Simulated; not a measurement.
All numbers below come from DFT PBE, scalar-relativistic, plane waves, PAW. Settings: cutoff 420 eV, Γ-centred meshes spaced at most about 0.3 Å⁻¹, and about 0.25 Å⁻¹ or finer for metals (2π included), Gaussian smearing. No spin polarisation.

All energies are static (0 K, no zero-point motion).

Two forms of Mg2Ge were relaxed alike.

A. Space group P-62m (No. 189), hexagonal, a = 7.165 Å, c = 4.133 Å. Mg on its first site has 4 Ge at 2.70–2.77 Å and 8 Mg at 3.18–3.28 Å; around Mg on its second site lie 5 Ge at 2.90–3.00 Å and 6 Mg at 3.18–3.28 Å; Ge on a site of symmetry -6 is surrounded by 3 Mg at 2.70 Å and 6 Mg at 3.00 Å; around Ge on a site of symmetry -62m lie 9 Mg at 2.77–2.90 Å.

B. Space group P6_3/mmc (No. 194), hexagonal, a = 4.741 Å, c = 6.111 Å. Mg on a site of symmetry -3m has 8 Mg at 3.06–3.13 Å and 6 Ge at 3.13 Å; Mg on a site of symmetry -6m2 is surrounded by 3 Ge at 2.74 Å, 2 Ge at 3.06 Å and 6 Mg at 3.13 Å; Ge is surrounded by 3 Mg at 2.74 Å and 8 Mg at 3.06–3.13 Å.

**Question.** Which would you expect to be lower, and how large is the difference?

**Answer.** A is lower, by 96 meV/atom. A has the Fe2P type, space group P-62m (No. 189), 20.4 Å³/atom and no gap on its mesh; B has the Ni2In type, space group P6_3/mmc (No. 194), 19.8 Å³/atom and no gap. Counting Ge atoms around Mg (those within 1.25 times the shortest such distance or 1.15 times the sum of covalent radii; a plus sign parts nearer from farther groups; the shortest distance is added where it is long for a bond; a slash parts the counts of unlike sites), A has Mg 4/5 and B has Mg 3+2/6 from 3.1 Å. Origin: A, invented; B, reached from a Materials Project cell, among other starts. The lowest form computed isn't among them: it has the anti-fluorite type, space group Fm-3m (No. 225), 22.1 Å³/atom, is reached from a cell as deposited in COD and lies 58 meV/atom below the best shown.

The zero gap of P-62m, P6_3/mmc may come from the functional, which often closes small gaps. Cells relaxed within their symmetry can be saddle points. Some types were kept out of the candidates beforehand, so the set may lack a known form.
